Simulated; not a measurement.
Trial structures of TeO₅: starts and ends

Theory: DFT PBE, scalar-relativistic, plane waves, PAW. Settings: cutoff 420 eV, Γ-centred meshes spaced at most about 0.3 Å⁻¹, and about 0.25 Å⁻¹ or finer for metals (2π included), Gaussian smearing. No spin polarisation in the final relaxations.

Each guess was relaxed in cell and atoms at zero pressure, within the symmetry of its start. Temperature and zero-point effects are left out. Coordination counts O atoms around Te (those within 1.25 times the shortest such distance or 1.15 times the sum of covalent radii, 1.27 where that leaves under three; the shortest distance is added where it exceeds 1.18 times the sum of covalent radii).

```tsv
guess	made from	start group	V start (Å³/atom)	end group	V end (Å³/atom)	coordination at the end	gap on mesh (eV)	E over the lowest end (meV/atom)
1	Mg5Pb type	P-62m	16.1	P-62m	10.2	Te 6	0	120
2	random cell	P6/mmm	15.4	?	?	?	?	?
3	YbNi5 type	P6/mmm	14.5	P6/mmm	12.4	Te 6	0	119
4	Hf5Pb type	P4/mmm	14.1	P4/mmm	16.2	Te 8 from 2.4 Å	0	9
5	random cell	I4/mmm	14.0	I4/mmm	14.3	Te 8	0	0
```

Guess 2 as it starts:

```
Te O
1.0
     4.15179    0.00000    0.00000
    -2.07590    3.59556    0.00000
     0.00000    0.00000    6.17350
Te O
1 5
Cartesian
  0.0000 0.0000 3.0868
  0.0000 2.3970 0.0000
  2.0759 1.1985 0.0000
  2.0759 0.0000 3.0868
  -1.0379 1.7978 3.0868
  1.0379 1.7978 3.0868
```

Question: Predict the end of this guess and its energy over the lowest end.

Answer: It ends in space group P6/mmm (No. 191), with a = 4.267 Å, c = 6.161 Å, 16.2 Å³/atom and no gap. It lies 0.59 eV/atom over the lowest end, above guess 1 and so the highest of the set. Counting O atoms around Te, this end has Te 6 and the lowest (guess 5) has Te 8. The lowest (guess 5) holds O–O pairs (shortest 1.49 Å, as in peroxide); in this end the shortest O–O distance is 2.13 Å.

Space group P6/mmm (No. 191). a = 4.267 Å, b = 4.267 Å, c = 6.161 Å, α = 90.00°, β = 90.00°, γ = 120.00°
```csv
atom,site,symmetry,x,y,z
Te,1b,6/mmm,0.0000,0.0000,0.5000
O,2c,-6m2,0.3333,0.6667,0.0000
O,3g,mmm,0.5000,0.0000,0.5000
```

Formation energies are uncorrected and refer to the elements' standard structures at the same level (O₂ as a molecule).

Question: Is the lowest end bound against the elements?

Answer: No: its formation energy is +0.84 eV/atom. The separate elements lie lower, so it is unstable against them.

For metals, differences of a few meV/atom aren't resolved. Weakly bound directions are ill-defined at this level, which has no dispersion term (I4/mmm, P4/mmm, P6/mmm at 12.4 Å³/atom, P6/mmm at 16.2 Å³/atom), and this can change margins and order among such cells. Spin–orbit coupling, which can matter for Te, is left out. A magnetic state wasn't ruled out in cells without spin, among them P6/mmm at 12.4 Å³/atom, P6/mmm at 16.2 Å³/atom. The reference form of Te is held partly by dispersion forces, which this level lacks. Cells relaxed within their symmetry can be saddle points. A lower structure may well exist outside this small set. Some structure types and database cells were kept out of the candidates from the start, so a known form may be missing.

Time and hardware: 5 of the runs behind this (PBE cell relaxation; inputs of 6 atoms) took 68 s to 5.2 min of wall time each (median 2.6 min), on one thread of Intel Xeon at 2.5 GHz (Skylake/Cascade Lake). Launch command: `dft run input.yaml --threads 1 --pin off --max-ram 2560MiB --backend cpu --events-out ev --progress --plain --runs-dir out`. The hosts were shared, so the times are rough. The program was a development build.
